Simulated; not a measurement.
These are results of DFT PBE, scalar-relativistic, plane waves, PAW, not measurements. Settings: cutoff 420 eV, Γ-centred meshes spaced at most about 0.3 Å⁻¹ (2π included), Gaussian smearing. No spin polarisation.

These are static total energies at zero pressure.

Question: Which of these relaxed structures of Zn₃CdSe₄ is the lowest in energy?
A.

```xyz
8
Lattice="4.1208 0.0000 0.0000 0.0000 4.1208 0.0000 0.0000 0.0000 11.7744" Properties=species:S:1:pos:R:3 pbc="T T T"
Zn    2.0604    2.0604    8.7008
Zn    2.0604    2.0604    3.0735
Zn    0.0000    0.0000    5.8872
Cd    0.0000    0.0000    0.0000
Se    0.0000    2.0604   10.0970
Se    2.0604    0.0000    1.6774
Se    2.0604    0.0000    7.2937
Se    0.0000    2.0604    4.4807
```

B.

```xyz
8
Lattice="4.1205 0.0000 0.0000 -2.0603 3.5685 0.0000 0.0000 0.0000 13.6240" Properties=species:S:1:pos:R:3 pbc="T T T"
Zn    0.0000    0.0000   10.2229
Zn    2.0603    1.1895    6.9317
Zn    2.0603    1.1895   13.5057
Cd    0.0000    0.0000    3.4594
Se    0.0000    0.0000    6.1278
Se    0.0000    0.0000   12.7107
Se    2.0603    1.1895    2.3601
Se    2.0603    1.1895    9.4192
```

Answer: A. The other, B, lies 12 meV/atom higher. Forms: A P-4m2; B P3m1. Counting Se atoms around Cd and Zn (those within 1.25 times the shortest such distance or 1.15 times the sum of covalent radii): A has Zn 4, Cd 4; B has Zn 4, Cd 4. Both come from invented guesses. Shaken at random and relaxed again, A came back.

Cells without such a test can be saddle points. Some candidate types were left out of the draw beforehand, so a known form may be missing.
